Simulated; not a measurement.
# The perfect armchair WSe2 nanoribbon (N = 9, bare edges), part 2 of 3

What gap, if any, does the armchair WSe2 nanoribbon (N = 9, bare edges) have, and how does it change under strain?

DFT PBE, plane waves, PAW; relaxation of a wire's period (the session's first sound run).

So far. Step 2 (The relaxed wire): The cell's length comes to 5.715 Å with no moment.

## (3) The perfect wire

This step: DFT PBE, plane waves, PAW; bands of a perfect wire.

At the relaxed period the bands are computed along the axis; those that cross an energy going forward count the channels that a perfect wire would open there.

Contents of input.yaml:

```yaml
crystal:
  lattice:
    - [20.28, 0.0, 0.0]
    - [0.0, 10.36, 0.0]
    - [0.0, 0.0, 5.7147728078]
  atoms:
    - { symbol: W, position: [0.197158696, 0.5, 0.0300782] }
    - { symbol: W, position: [0.33417766, 0.5, 0.985391717] }
    - { symbol: W, position: [0.5, 0.5, 0.000324838] }
    - { symbol: W, position: [0.66582234, 0.5, 0.985391717] }
    - { symbol: W, position: [0.802841304, 0.5, 0.0300782] }
    - { symbol: Se, position: [0.167632561, 0.660952636, 0.326307171] }
    - { symbol: Se, position: [0.167632561, 0.339047364, 0.326307171] }
    - { symbol: Se, position: [0.334049505, 0.654730489, 0.33349664] }
    - { symbol: Se, position: [0.334049505, 0.345269511, 0.33349664] }
    - { symbol: Se, position: [0.5, 0.663353428, 0.333249238] }
    - { symbol: Se, position: [0.5, 0.336646572, 0.333249238] }
    - { symbol: Se, position: [0.665950495, 0.654730489, 0.33349664] }
    - { symbol: Se, position: [0.665950495, 0.345269511, 0.33349664] }
    - { symbol: Se, position: [0.832367439, 0.660952636, 0.326307171] }
    - { symbol: Se, position: [0.832367439, 0.339047364, 0.326307171] }
    - { symbol: W, position: [0.248461193, 0.5, 0.522672708] }
    - { symbol: W, position: [0.41944085, 0.5, 0.503229986] }
    - { symbol: W, position: [0.58055915, 0.5, 0.503229986] }
    - { symbol: W, position: [0.751538807, 0.5, 0.522672708] }
    - { symbol: Se, position: [0.254667199, 0.679270806, 0.818550813] }
    - { symbol: Se, position: [0.254667199, 0.320729194, 0.818550813] }
    - { symbol: Se, position: [0.418223128, 0.663326633, 0.834253241] }
    - { symbol: Se, position: [0.418223128, 0.336673367, 0.834253241] }
    - { symbol: Se, position: [0.581776872, 0.663326633, 0.834253241] }
    - { symbol: Se, position: [0.581776872, 0.336673367, 0.834253241] }
    - { symbol: Se, position: [0.745332801, 0.679270806, 0.818550813] }
    - { symbol: Se, position: [0.745332801, 0.320729194, 0.818550813] }
kpoints:
  mp_grid: { grid: [1, 1, 14] }
  band_path: { path: ["Γ", Z], npoints: 90 }
scf:
  occupations: { method: fermi_dirac, width: 0.05 }
hamiltonian:
  xc: pbe
output:
  dos: { e_range: [-5, 4] }
  write_potential: true
  write_density: true
  volumetric_format: npy
```

The run is started by

```sh
dft run input.yaml --threads 4 --pin off --max-ram 16384MiB --backend cpu --events-out ev --progress --plain --runs-dir out
```

Numbers of over 12 decimals in the logs are rounded to 6 here.

The log of the run:

```text
[...]
Crystal: 27 atoms, lattice volume = 1200.678 Å³
Basis set: ecut = 420 eV, 23471 PW (Γ)
Bands: 249, of which v1, the nominal top of the filled ones, is band 207 counted from 1 (206 counted from 0)
Symmetry: 4 space group operations
[...]
k-points: 8 of 14 (time reversal used)
[...]
SCF iter   1: F=—  HF=-191914.511704 eV  |F-HF|=—  |Δ(HF+E_count)|=         —  Δρ=7.51e-3  dr2=1.50e0  ethr=1.77e-3  ⟨swp⟩=6.9  Hψ=6933  notcnv=0  defer=122
[...]
SCF iter  12: F=-191914.394371 eV  HF=-191914.394371 eV  |F-HF|=8.11e-8  |Δ(HF+E_count)|=   2.28e-7  Δρ=2.79e-6  dr2=6.13e-8  ethr=2.42e-11  ⟨swp⟩=11.2  Hψ=7834  notcnv=0
SCF 1 converged in 12 iterations: F = -191914.394371 eV  dr2 = 6.13e-8
[...]
NSCF: frozen V_eff on 91 k-points
WARN: pass on a band path, mesh or list of k-points: the 91 k-points are solved 48 at a time at the most, because the 14.40 GiB of host memory that the pass is priced against does not hold them all with the solver's workspace as planned. The pass can take longer, above all where fewer k-points are solved at a time than the run has threads. As a rule a larger memory budget leaves room for more at once. The budget is what a run with no `--max-ram-frac` typed is planned for, 0.8 of the host's memory or its container's limit. More memory there lifts it, and so does a share over 0.88 that is typed (of such a share the budget is ten elevenths): [rest of the remark cut]
WARN: The output density's exchange-correlation potential varies sharply where the density is thin. Do not read a vacuum level from v_tot or v_xc, or from such a field of the output density. On a cell that repeats whose density bears no net charge and no dipole along the vacuum's axis use v_es (v_loc + v_h of the components); under efield.dipole_correction with no amplitude use v_es + v_field, which holds any externa [...]
SCF converged after 12 iterations
Free energy (F): -191914.394371 eV
[...]
Internal energy: -191914.388080 eV  (E = F + TS)
E sigma→0 (E₀):  -191914.391226 eV
Entropy (-TS):   -0.006291 eV (-0.233 meV/atom)
Fermi energy:    3.210997 eV
[...]
--- Band table (eV; the first three rows and the last of 8) ---
  k-point 0: bands = [... 203 lower, 2.7067, 2.7263, 2.7326, 2.9656, 3.3915, 3.4829, 3.8478, 3.8568, ... 38 higher]
  k-point 1: bands = [... 203 lower, 2.7147, 2.7357, 2.7407, 2.9609, 3.4277, 3.5093, 3.8321, 3.8399, ... 38 higher]
  k-point 2: bands = [... 203 lower, 2.7376, 2.7479, 2.7764, 2.9437, 3.5318, 3.5923, 3.7922, 3.7957, ... 38 higher]
  k-point 7: bands = [... 203 lower, 2.8245, 2.8403, 2.8917, 2.9046, 3.5887, 3.6054, 3.7522, 3.7690, ... 38 higher]
```

The job ended after 18 min (4 threads of Arm Neoverse V1, shared host; peak memory 10 GiB; 72 min of CPU time).

Reading the cycles: dr2 is the Hartree energy of the density residual (eV), the measure of convergence; HF is the Harris–Foulkes estimate of the energy, which meets the free energy F at convergence.

Numbers from this step:

* energy at zero smearing: -191914.3912 eV
* band gap: 0.4259 eV

Electronic bands along the path, in eV, zero at the Fermi level; v1 is the highest filled band, c1 the lowest empty one:

| point | v4 | v3 | v2 | v1 | c1 | c2 | c3 | c4 |
| --- | --- | --- | --- | --- | --- | --- | --- | --- |
| Γ | -0.50 | -0.48 | -0.48 | -0.25 | 0.18 | 0.27 | 0.64 | 0.65 |
| halfway | -0.42 | -0.41 | -0.37 | -0.30 | 0.50 | 0.51 | 0.53 | 0.56 |
| Z | -0.39 | -0.37 | -0.32 | -0.31 | 0.38 | 0.39 | 0.54 | 0.56 |

The gap is 0.426 eV, with spin left out.

On this path the gap is direct, 0.43 eV, with the valence top at Γ and the conduction bottom at Γ.

## (4) Strain along the wire, period over the relaxed period 0.96

This step: DFT PBE, plane waves, PAW; relaxation at a fixed period.

The period is set to 0.96 times the relaxed one and the atoms relax within it: strain changes bond lengths and angles, which shifts the bands against each other. Against the first PBE run of this kind, the mesh along the wire has 11 points against 14.

The cell differs from the one that the last finished run ended in (c 5.715 → 5.486 Å).

input.yaml, as its differences from that of step 3:

```diff
@@ -4,5 +4,5 @@
     - [0.0, 10.36, 0.0]
-    - [0.0, 0.0, 5.7147728078]
+    - [0.0, 0.0, 5.4861818955]
   atoms:
-    - { symbol: W, position: [0.197158696, 0.5, 0.0300782] }
+    - { symbol: W, position: [0.197158696, 0.5, 0.0300782], spin: 0.3 }
     - { symbol: W, position: [0.33417766, 0.5, 0.985391717] }
@@ -10,3 +10,3 @@
     - { symbol: W, position: [0.66582234, 0.5, 0.985391717] }
-    - { symbol: W, position: [0.802841304, 0.5, 0.0300782] }
+    - { symbol: W, position: [0.802841304, 0.5, 0.0300782], spin: 0.3 }
     - { symbol: Se, position: [0.167632561, 0.660952636, 0.326307171] }
@@ -33,4 +33,6 @@
     - { symbol: Se, position: [0.745332801, 0.320729194, 0.818550813] }
+magnetization:
+  spin_polarized: true
 kpoints:
-  mp_grid: { grid: [1, 1, 14] }
+  mp_grid: { grid: [1, 1, 11] }
   band_path: { path: ["Γ", Z], npoints: 90 }
@@ -40,6 +42,6 @@
   xc: pbe
+relax:
+  max_steps: 40
+  f_tol: 0.02
 output:
-  dos: { e_range: [-5, 4] }
-  write_potential: true
-  write_density: true
-  volumetric_format: npy
+  stress: true
```

The log of the run:

```text
Warning: output.stress: scf.convergence.dr2_threshold = 1e-7 eV (the SCF's general default) is looser than the 2.7e-9 eV advised for a printed stress (1e-10 eV for each atom of the cell: 27). What an SCF threshold leaves in a stress goes as its square root, and in the free energy as the threshold itself, and one threshold admits the most on a small cell: [figures from the program's tests cut] Every solve of this run  [...]
[...]
Crystal: 27 atoms, lattice volume = 1152.651 Å³
Basis set: ecut = 420 eV, 22523 PW (Γ), exchange–correlation on 288×144×80 points (8 copies of the dense FFT grid, shifted against one another)
Bands: 249, of which v1, the nominal top of the filled ones, is band 207 counted from 1 (206 counted from 0)
Symmetry: 4 space group operations
[...]
k-points: 6 of 11 (time reversal used)
[...]
Starting moments: Σ|m| = 0.6 μB on 2 of 27 sites
[...]
SCF iter   1: F=—  HF=-191917.466017 eV  |F-HF|=—  |Δ(HF+E_count)|=         —  Δρ=1.34e-2 (↑1.34e-2 ↓1.31e-2)  dr2=1.49e1  dr2_m=1.09e-2  M=0.005 μB ∫|m|=0.528 μB  β_m=0.30  ethr=3.10e-3  ⟨swp⟩=7.0  Hψ=11078  notcnv=0  defer=60
[...]
SCF iter  15: F=-191913.737312 eV  HF=-191913.737312 eV  |F-HF|=3.25e-8  |Δ(HF+E_count)|=   1.70e-7  Δρ=2.36e-6 (↑2.36e-6 ↓1.95e-6)  dr2=1.47e-7  dr2_m=2.85e-8  M=0.000 μB ∫|m|=0.002 μB  ethr=9.36e-10  ⟨swp⟩=2.1  Hψ=5521  notcnv=0
[...]
SCF 1 converged in 15 iterations: F = -191913.737312 eV  dr2 = 1.47e-7
[...]
relax step   1: F+E_penalty+E_count = -191913.73731174 eV  Δ(F+E_penalty+E_count) = +0.000e0 eV  max|allowed force component| = 6.576e-1 eV/Å  Δτ_max = 0.0000 Å  (15 SCF iters, dr2 threshold 1.00e-5 eV, accepted)
[...]
SCF iter  12: F=-191913.826023 eV  HF=-191913.826025 eV  |F-HF|=2.39e-6  |Δ(HF+E_count)|=   3.05e-6  Δρ=3.93e-6 (↑3.86e-6 ↓3.93e-6)  dr2=2.90e-6  dr2_m=3.94e-10  M=-0.000 μB ∫|m|=0.000 μB  ethr=1.74e-9  ⟨swp⟩=1.8  Hψ=6894  notcnv=0
[...]
SCF 2 converged in 12 iterations: F = -191913.826023 eV  dr2 = 2.90e-6
relax step   2: F+E_penalty+E_count = -191913.82602256 eV  Δ(F+E_penalty+E_count) = -8.871e-2 eV  max|allowed force component| = 5.188e-1 eV/Å  Δτ_max = 0.1940 Å  (12 SCF iters, dr2 threshold 2.70e-5 eV, accepted)
SCF iter   1: F=—  HF=-191913.997575 eV  |F-HF|=—  |Δ(HF+E_count)|=         —  Δρ=1.69e-3 (↑1.66e-3 ↓1.69e-3)  dr2=2.15e-1  dr2_m=5.20e-4  M=-0.001 μB ∫|m|=0.011 μB  β_m=0.30  ethr=4.51e-4  ⟨swp⟩=4.0  Hψ=5285  notcnv=0  defer=348
[...]
SCF iter  11: F=-191913.975964 eV  HF=-191913.975971 eV  |F-HF|=6.88e-6  |Δ(HF+E_count)|=   2.80e-6  Δρ=7.38e-6 (↑6.82e-6 ↓7.38e-6)  dr2=7.57e-6  dr2_m=1.58e-9  M=-0.000 μB ∫|m|=0.000 μB  ethr=3.46e-10  ⟨swp⟩=1.0  Hψ=7344  notcnv=0
[...]
SCF 3 converged in 11 iterations: F = -191913.975964 eV  dr2 = 7.57e-6
[...]
relax step   3: F+E_penalty+E_count = -191913.97596393 eV  Δ(F+E_penalty+E_count) = -1.499e-1 eV  max|allowed force component| = 6.848e-2 eV/Å  Δτ_max = 0.0613 Å  (11 SCF iters, dr2 threshold 1.68e-5 eV, accepted)
[...]
relax step   4: F+E_penalty+E_count = -191913.97995826 eV  Δ(F+E_penalty+E_count) = -3.994e-3 eV  max|allowed force component| = 4.222e-2 eV/Å  Δτ_max = 0.0249 Å  (12 SCF iters, accepted)
SCF iter   1: F=—  HF=-191913.981235 eV  |F-HF|=—  |Δ(HF+E_count)|=         —  Δρ=4.00e-4 (↑3.88e-4 ↓4.00e-4)  dr2=2.82e-3  dr2_m=4.86e-5  M=0.000 μB ∫|m|=0.003 μB  β_m=0.65  ethr=3.77e-6  ⟨swp⟩=3.0  Hψ=5553  notcnv=0  defer=366
[...]
SCF iter  12: F=-191913.981217 eV  HF=-191913.981217 eV  |F-HF|=9.26e-9  |Δ(HF+E_count)|=   7.57e-9  Δρ=2.59e-7 (↑2.55e-7 ↓2.59e-7)  dr2=1.03e-8  dr2_m=7.29e-12  M=0.000 μB ∫|m|=0.000 μB  ethr=1.14e-12  ⟨swp⟩=1.0  Hψ=9401  notcnv=0
[...]
SCF 5 converged in 12 iterations: F = -191913.981217 eV  dr2 = 1.03e-8
[...]
relax step   5: F+E_penalty+E_count = -191913.98121726 eV  Δ(F+E_penalty+E_count) = -1.259e-3 eV  max|allowed force component| = 1.496e-2 eV/Å  Δτ_max = 0.0183 Å  (12 SCF iters, accepted)
[...]
the band table was solved once a step of the walk had ended and its energy, with any forces and stress, was formed, with the checks that follow a solve (12046 applications of the Hamiltonian). They found nothing against the state; the energy, forces and stress were not computed again (output.eigenvalues in the input reference)
[...]
SCF converged after 12 iterations
Magnetization: 0.0000 μB (207.0000 up, 207.0000 down)
Absolute magnetization: 0.0000 μB (∫|ρ↑−ρ↓|, with the PAW one-centre terms)
[...]
Per-site moments (μB) at R_I (Å): [(3.3626610986666985e-6, 1.008984), (-9.607540000759905e-7, 1.039578), (1.135100282994364e-8, 1.038047), (-9.607539999966212e-7, 1.039578), (3.3626610985707695e-6, 1.008984), (-6.082886865080049e-7, 1.008984), (-6.082886866480906e-7, 1.008984), (9.218436890551459e-8, 1.039578), (9.218436885438309e-8, 1.039578), (2.1512425178512625e-8, 1.038047), (2.151242508423472e-8, 1.038047), (9.2 [...]
Free energy (F): -191913.981217 eV
[...]
Internal energy: -191913.970278 eV  (E = F + TS)
E sigma→0 (E₀):  -191913.975748 eV
Entropy (-TS):   -0.010939 eV (-0.405 meV/atom)
Fermi energy:    3.553583 eV
[...]
--- Forces (eV/Å), atoms counted from 1 ---
  atom   1  W      0.01223525     0.00000000     0.00988565
  atom   2  W      0.00613381     0.00000000     0.00108361
  atom   3  W      0.00000000     0.00000000     0.00263284
  atom   4  W     -0.00613381     0.00000000     0.00108361
  atom   5  W     -0.01223525     0.00000000     0.00988565
  atom   6  Se    -0.01496043    -0.01045073    -0.00588581
  atom   7  Se    -0.01496043     0.01045073    -0.00588581
  atom   8  Se    -0.00725093    -0.00556832    -0.00480501
  atom   9  Se    -0.00725093     0.00556832    -0.00480501
  atom  10  Se    -0.00000000    -0.00319486    -0.00000423
  atom  11  Se    -0.00000000     0.00319486    -0.00000423
  atom  12  Se     0.00725093    -0.00556832    -0.00480501
  atom  13  Se     0.00725093     0.00556832    -0.00480501
  atom  14  Se     0.01496043    -0.01045073    -0.00588581
  atom  15  Se     0.01496043     0.01045073    -0.00588581
  atom  16  W      0.00847715     0.00000000    -0.01012387
  atom  17  W     -0.00254702     0.00000000    -0.00040063
  atom  18  W      0.00254702     0.00000000    -0.00040063
  atom  19  W     -0.00847715     0.00000000    -0.01012387
  atom  20  Se     0.00658487    -0.00023552     0.00878361
  atom  21  Se     0.00658487     0.00023552     0.00878361
  atom  22  Se    -0.00260245    -0.00223318     0.00102403
  atom  23  Se    -0.00260245     0.00223318     0.00102403
  atom  24  Se     0.00260245    -0.00223318     0.00102403
  atom  25  Se     0.00260245     0.00223318     0.00102403
  atom  26  Se    -0.00658487    -0.00023552     0.00878361
  atom  27  Se    -0.00658487     0.00023552     0.00878361
  max |Σ_I F_I| component: 1.88e-5 eV/Å
--- Stress (GPa, compression-positive) ---
        0.013650       0.000000       0.000000
        0.000000       0.047486       0.000000
        0.000000       0.000000       2.791096
  P = ⅓ Tr σ = 0.9507 GPa (9.507 kbar)
--- Band table (eV; the first three rows and the last of 12) ---
  k-point 0 ↑: bands = [... 203 lower, 3.1502, 3.1547, 3.1803, 3.3874, 3.6842, 3.7829, 4.1282, 4.1373, ... 38 higher]
  k-point 1 ↑: bands = [... 203 lower, 3.1542, 3.1704, 3.1766, 3.3654, 3.7619, 3.8390, 4.1072, 4.1192, ... 38 higher]
  k-point 2 ↑: bands = [... 203 lower, 3.1648, 3.1659, 3.2033, 3.2908, 3.9626, 4.0143, 4.0578, 4.0760, ... 38 higher]
  k-point 5 ↓: bands = [... 203 lower, 3.0589, 3.0660, 3.2322, 3.2393, 3.9464, 3.9555, 4.1506, 4.1703, ... 38 higher]
--- Relaxed structure (5 steps of the walk, 5 accepted, 0 SCFs on fresh bases) ---
  F+E_penalty+E_count = -191913.98121726 eV   max|allowed force component| = 1.496e-2 eV/Å
  atoms:
    - { symbol: W, position: [0.190905, 0.5, 0.025431] }
    - { symbol: W, position: [0.332564, 0.5, 0.983460] }
    - { symbol: W, position: [0.5, 0.5, -0.00302929] }
    - { symbol: W, position: [0.667436, 0.5, 0.983460] }
    - { symbol: W, position: [0.809095, 0.5, 0.025431] }
    - { symbol: Se, position: [0.161939, 0.662313, 0.330998] }
    - { symbol: Se, position: [0.161939, 0.337687, 0.330998] }
    - { symbol: Se, position: [0.332287, 0.657118, 0.334160] }
    - { symbol: Se, position: [0.332287, 0.342882, 0.334160] }
    - { symbol: Se, position: [0.5, 0.665462, 0.332785] }
    - { symbol: Se, position: [0.5, 0.334538, 0.332785] }
    - { symbol: Se, position: [0.667713, 0.657118, 0.334160] }
    - { symbol: Se, position: [0.667713, 0.342882, 0.334160] }
    - { symbol: Se, position: [0.838061, 0.662313, 0.330998] }
    - { symbol: Se, position: [0.838061, 0.337687, 0.330998] }
    - { symbol: W, position: [0.246217, 0.5, 0.518665] }
    - { symbol: W, position: [0.418572, 0.5, 0.497622] }
    - { symbol: W, position: [0.581428, 0.5, 0.497622] }
    - { symbol: W, position: [0.753783, 0.5, 0.518665] }
    - { symbol: Se, position: [0.253077, 0.679330, 0.822674] }
    - { symbol: Se, position: [0.253077, 0.320670, 0.822674] }
    - { symbol: Se, position: [0.417221, 0.664286, 0.833944] }
    - { symbol: Se, position: [0.417221, 0.335714, 0.833944] }
    - { symbol: Se, position: [0.582779, 0.664286, 0.833944] }
    - { symbol: Se, position: [0.582779, 0.335714, 0.833944] }
    - { symbol: Se, position: [0.746923, 0.679330, 0.822674] }
    - { symbol: Se, position: [0.746923, 0.320670, 0.822674] }
```

It took 49 min on 4 threads; peak memory 11 GiB; 3.2 h of CPU time.

The steps of the relaxation:

| step | energy less that of the first step (eV) | largest force component (eV/Å) |
| --- | --- | --- |
| 1 | 0.0000 | 0.6576 |
| 2 | -0.0887 | 0.5188 |
| 3 | -0.2387 | 0.0685 |
| 4 | -0.2426 | 0.0422 |
| 5 | -0.2439 | 0.0150 |

The run keeps the 4 symmetry operations that it works with, so distortions that break them were not tested.

The atoms that moved most (Å):

| atom | dx | dy | dz | length |
| --- | --- | --- | --- | --- |
| W1 | -0.127 | 0.000 | -0.025 | 0.129 |
| W5 | 0.127 | 0.000 | -0.025 | 0.129 |
| Se7 | -0.115 | -0.014 | 0.026 | 0.119 |
| Se6 | -0.115 | 0.014 | 0.026 | 0.119 |
| Se15 | 0.115 | -0.014 | 0.026 | 0.119 |
| Se14 | 0.115 | 0.014 | 0.026 | 0.119 |
| W16 | -0.046 | 0.000 | -0.022 | 0.051 |
| W19 | 0.046 | 0.000 | -0.022 | 0.051 |

The relaxed structure:

```xyz
27
Lattice="20.2800 0.0000 0.0000 0.0000 10.3600 0.0000 0.0000 0.0000 5.4862" Properties=species:S:1:pos:R:3
W     3.8715    5.1800    0.1395
W     6.7444    5.1800    5.3954
W    10.1400    5.1800   -0.0166
W    13.5356    5.1800    5.3954
W    16.4085    5.1800    0.1395
Se    3.2841    6.8616    1.8159
Se    3.2841    3.4984    1.8159
Se    6.7388    6.8077    1.8333
Se    6.7388    3.5523    1.8333
Se   10.1400    6.8942    1.8257
Se   10.1400    3.4658    1.8257
Se   13.5412    6.8077    1.8333
Se   13.5412    3.5523    1.8333
Se   16.9959    6.8616    1.8159
Se   16.9959    3.4984    1.8159
W     4.9933    5.1800    2.8455
W     8.4886    5.1800    2.7300
W    11.7914    5.1800    2.7300
W    15.2867    5.1800    2.8455
Se    5.1324    7.0379    4.5133
Se    5.1324    3.3221    4.5133
Se    8.4612    6.8820    4.5752
Se    8.4612    3.4780    4.5752
Se   11.8188    6.8820    4.5752
Se   11.8188    3.4780    4.5752
Se   15.1476    7.0379    4.5133
Se   15.1476    3.3221    4.5133
```

Numbers from this step:

```yaml
energy_at_zero_smearing: -191913.9757 eV
band_gap: 0.297 eV
```

The gap is 0.297 eV, against 0.426 eV under PBE at the relaxed period, with no moment.

[end of part 2 of 3]

[Logs are printed without paths, hosts, clocks, repeated set-up lines and the standing remarks that a program may print on its own settings, such as how far it seeks lower states.]

[Hosts, paths, dates, database ids (printed as entryN), source tags and the programs' standing remarks are cut or masked in the printed files.]
